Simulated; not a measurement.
Method: DFT PBE, scalar-relativistic, plane waves, PAW. Settings: cutoff 420 eV, Γ-centred meshes spaced at most about 0.3 Å⁻¹, and about 0.25 Å⁻¹ or finer for metals (2π included), Gaussian smearing. No spin polarisation.

Temperature and zero-point effects are left out.

Compare these two cells of TaSi5, each relaxed at this level.

A. Space group F-43m (No. 216), cubic, a = 7.005 Å. Ta is surrounded by 16 Si at 2.91–3.03 Å; Si on a site of symmetry -43m is surrounded by 12 Si at 2.90 Å and 4 Ta at 3.03 Å; Si on a site of symmetry 3m has 6 Si at 2.47–2.49 Å, 3 Si at 2.90 Å and 3 Ta at 2.91 Å.

B. Space group P6/mmm (No. 191), hexagonal, a = 4.499 Å, c = 5.063 Å. Ta is surrounded by 2 Si at 2.53 Å and 12 Si at 2.88 Å; Si on a site of symmetry 3m has 5 Si at 2.51–2.60 Å, 3 Ta at 2.88 Å and 3 Si at 2.89 Å; Si on a site of symmetry 6/mmm has 2 Ta at 2.53 Å and 12 Si at 2.89 Å.

Task: Which would you expect to be lower, and how large is the difference?

Result: B is lower, by 113 meV/atom. A has space group F-43m (No. 216), 14.3 Å³/atom and no gap on its mesh; B has space group P6/mmm (No. 191), 14.8 Å³/atom and no gap. Counting Si atoms around Ta (those within 1.25 times the shortest such distance or 1.15 times the sum of covalent radii, 1.27 where that leaves under three; a plus sign parts nearer from farther groups), A has Ta 16 and B has Ta 2+12. A and B both hold Si–Si bonds in all directions. The lower one is the more open, so pressure narrows the difference. Even the lower one lies +0.20 eV/atom against the reference forms of the elements (uncorrected), so neither is stable at this level. Both come from invented guesses. Shaken at random and relaxed again, B falls into a cell with space group Cm (No. 8), 92 meV/atom lower and the lowest form computed, so it is a saddle point or a shallow minimum.

These runs have no spin–orbit coupling, which can matter for Ta. Cells without such a test can be saddle points. Some structure types and database cells were kept out of the candidates from the start, so a known form may be missing.
